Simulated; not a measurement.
Level of theory: DFT PBE, scalar-relativistic, plane waves, PAW. Cutoff 420 eV, Γ-centred meshes of about 0.25 Å⁻¹ or finer for metals and 0.3 Å⁻¹ for insulators (2π included), Gaussian smearing. No spin polarisation.

These are static total energies at zero pressure.

Compare these two cells of Si3Sn4, each relaxed at this level.

A.

```
CELL_PARAMETERS angstrom
2.27650 1.31434 11.09610
-2.27650 1.31434 11.09610
0.00000 -2.62867 11.09610
ATOMIC_POSITIONS crystal
Si 0.78501 0.78501 0.78501
Si 0.21499 0.21499 0.21499
Si 0.00000 0.00000 0.00000
Sn 0.70212 0.70212 0.70212
Sn 0.13112 0.13112 0.13112
Sn 0.29788 0.29788 0.29788
Sn 0.86888 0.86888 0.86888
```

B.

```
CELL_PARAMETERS angstrom
5.90760 0.00000 0.00000
0.00000 5.90760 0.00000
0.00000 0.00000 5.90760
ATOMIC_POSITIONS crystal
Si 0.00000 0.50000 0.00000
Si 0.50000 0.00000 0.00000
Si 0.00000 0.00000 0.50000
Sn 0.73512 0.73512 0.26488
Sn 0.73512 0.26488 0.73512
Sn 0.26488 0.73512 0.73512
Sn 0.26488 0.26488 0.26488
```

**Question.** Which is lower in energy, and by how much?

**Answer.** They are level within the accuracy (5 meV/atom apart, with B the lower in these runs). A has space group R-3m (No. 166), 28.5 Å³/atom and no gap on its mesh; B has space group P-43m (No. 215), 29.5 Å³/atom and no gap. Counting Si atoms around Sn (those within 1.25 times the shortest such distance or 1.15 times the sum of covalent radii), A has Sn 4 and B has Sn 3. Even the lower one lies +0.34 eV/atom against the reference forms of the elements (uncorrected), so neither is stable at this level. Both come from trial cells of a structure search, whose lowest cell (C2/m, 25.8 Å³/atom) lies 70 meV/atom below the lower of the two.

The k mesh leaves some 4 meV/atom of noise in the energy of each metallic cell. Cells relaxed within their symmetry can be saddle points. Some structure types and database cells were kept out of the candidates from the start, so a known form may be missing.

The two cells reach nearly the same energy by different compromises, neither of which suits group 14 atoms. B is a zinc-blende-like network with ordered vacancies: silicon keeps its tetrahedron of tin, but each tin has only three silicon neighbours. In a nitride of this type the anion's remaining orbital would hold a lone pair; tin brings one electron fewer, leaving a half-filled dangling bond, which probably explains the missing gap. A gives tin a fourth silicon neighbour, but at the price of over-coordinated silicon, including an octahedral site, where ordinary two-electron bonds can't serve every contact.

The positive energy against the elements fits the known poor miscibility of silicon and tin: their electronegativities are close, so there is little ionic gain to offset the size mismatch and the broken tetrahedral network. Even the C2/m cell remains well above the elements. Its smaller volume suggests that closing the voids helps, but density alone doesn't set the order, since A is denser than B without being lower.

Run times: 3 of the runs behind this (PBE cell relaxation; inputs of 7 atoms) took 58 s to 8.9 min of wall time each, on one thread of Intel Xeon at 2.7 GHz. Launch command: `dft run input.yaml --threads 1 --pin off --max-ram 2560MiB --backend cpu --events-out ev --progress --plain --runs-dir out`. The hosts were shared, so the times are rough. The program was a development build.
